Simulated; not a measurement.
SiS2 (2H monolayer) at its r2SCAN geometry, run in a PAW code at 2 levels of theory. The calculation is spin-unpolarised, and the structure need not be a phase that has been made.

The r2SCAN input:
```yaml
crystal:
  lattice:
    - [3.2303323008, 0.0, 0.0]
    - [-1.6151661504, 2.7975498352, 0.0]
    - [0.0, 0.0, 29.36937568]
  atoms:
    - { symbol: Si, position: [0.3333333333, 0.6666666667, 0.3064416519] }
    - { symbol: S, position: [0.6666666667, 0.3333333333, 0.3557249213] }
    - { symbol: S, position: [0.6666666667, 0.3333333333, 0.2571583826] }
  periodic: [true, true, false]
kpoints:
  mp_grid: { grid: [12, 12, 1] }
  band_path:
    path:
      - [0.0, 0.0, 0.0]
      - [0.5, 0.0, 0.0]
      - [0.3333333333, 0.3333333333, 0.0]
      - [0.0, 0.5, 0.0]
    npoints: 1
hamiltonian:
  xc: r2scan
scf:
  occupations: { method: fixed }
  n_extra_bands: 4
output:
  forces: true
  stress: true
  eigenvalues: true
```

Main results, then, where recorded, the levels near the gap in eV from the Fermi energy (columns number the bands from 0), one row a point of the path (Γ, M, K, M):
```
Crystal: 3 atoms, lattice volume = 265.412 Å³
Symmetry: 12 space group operations
Space group: P-6m2 (ITA 187)
```
```
Basis set: ecut = 500 eV, 6677 PW (Γ)
k-points: 19 of 144 (time reversal used)
SCF 1 converged in 7 iterations: F = -2451.039891 eV  dr2 = 2.98e-9
Free energy (F): -2451.039891 eV
Fermi energy:    -5.814297 eV
--- Forces (eV/Å), atoms counted from 1 ---
  atom   1  Si      0.00000      0.00000      0.00000
  atom   2  S       0.00000      0.00000    -0.00047
  atom   3  S       0.00000      0.00000      0.00047
--- 2D stress c σ (N/m, compression-positive) ---
       -0.001860       0.000000       0.000000
        0.000000      -0.001860       0.000000
        0.000000       0.000000       0.000000
  P = ½ c Tr σ = -0.0019 N/m
```
```tsv
band_5	band_6	band_7	band_8	band_9	band_10
-1.630	0.000	0.000	2.429	4.244	4.244
-3.623	-1.470	-0.930	0.468	1.835	4.410
-4.568	-4.118	-0.658	1.712	2.653	6.679
-3.623	-1.470	-0.930	0.468	1.835	4.410
```

r2SCAN gives an indirect gap of 0.47 eV, from Γ to M; the least direct gap is 1.40 eV at M.

Hartree-Fock. Against the first input these blocks differ (the band path and keys that only write files left aside):
```yaml
kpoints:
  mp_grid: { grid: [6, 6, 1] }
hamiltonian:
  xc: hf
```

```
Basis set: ecut = 420 eV, 5271 PW (Γ)
k-points: 7 of 36 (time reversal used)
SCF 1 stopped early in 6 iterations: F = -2390.331461 eV  dr2 = 6.25e-7
Exchange kernel: α = 1.0000, full range, Wigner–Seitz truncation, v(0) = 15106.5180 eV·Å³, q-mesh 6×6×1
SCF 2 stopped early in 7 iterations: F = -2399.096675 eV  dr2 = 1.16e-4
hybrid outer 1: dexx = +5.331e-1 eV, tail = 9.47e-4 eV
SCF 3 converged in 8 iterations: F = -2399.095308 eV  dr2 = 7.49e-11
hybrid outer 2: dexx = +6.656e-5 eV, tail = 3.07e-6 eV, Δε = 2.77e-2 eV, ΔF = 1.46e-1 eV/Å
SCF 4 converged in 5 iterations: F = -2399.095324 eV  dr2 = 2.01e-11
hybrid outer 3: dexx = +4.376e-7 eV, tail = 3.00e-8 eV, Δε = 3.64e-4 eV, ΔF = 7.95e-4 eV/Å
SCF 5 converged in 2 iterations: F = -2399.095325 eV  dr2 = 3.82e-10
hybrid outer 4: dexx = +2.751e-9 eV, tail = 1.10e-9 eV, Δε = 3.22e-5 eV, ΔF = 8.54e-5 eV/Å
Free energy (F): -2399.095325 eV
Fermi energy:    -8.265178 eV
--- Forces (eV/Å), atoms counted from 1 ---
  atom   1  Si      0.00000      0.00000      0.00000
  atom   2  S       0.00000      0.00000    -0.89465
  atom   3  S       0.00000      0.00000      0.89465
--- 2D stress c σ (N/m, compression-positive) ---
        1.545447       0.000000       0.000000
        0.000000       1.545447       0.000000
        0.000000       0.000000       0.000000
  P = ½ c Tr σ = 1.5454 N/m
```
```tsv
band_5	band_6	band_7	band_8	band_9	band_10
-2.224	0.000	0.000	8.437	8.605	8.926
-4.768	-1.924	-1.708	6.551	8.130	11.068
-6.210	-5.339	-1.351	8.166	9.205	13.713
-4.768	-1.924	-1.708	6.551	8.130	11.068
```

The Hartree-Fock gap is indirect, 6.55 eV (Γ to M), below the direct gap of 8.26 eV at M. With the atoms held, the mean in-plane stress is +1.5 N/m (compression positive). (The program warns that its thresholds are loose for a hybrid's stress.)

The hybrids run on coarser meshes, which limits their stresses and small splittings of levels.

Totals of different functionals can't be compared.

The meshes of the hybrids are coarse, so their gaps aren't converged to the digits shown.

Cost: 5 timed runs behind this (inputs of 3 atoms) took 5.1 to 23 s of wall time each (median 10 s), on 2 threads of AMD EPYC 7R13 (Zen 3), plus one NVIDIA H100 GPU for 3 of the runs. For example: r2SCAN single point, 9.7 s on 2 threads; r2SCAN relaxation, 15 s on one NVIDIA H100 GPU, with 2 threads. Each time covers all that its run computed. The hosts were shared with other jobs. The program was a development build.
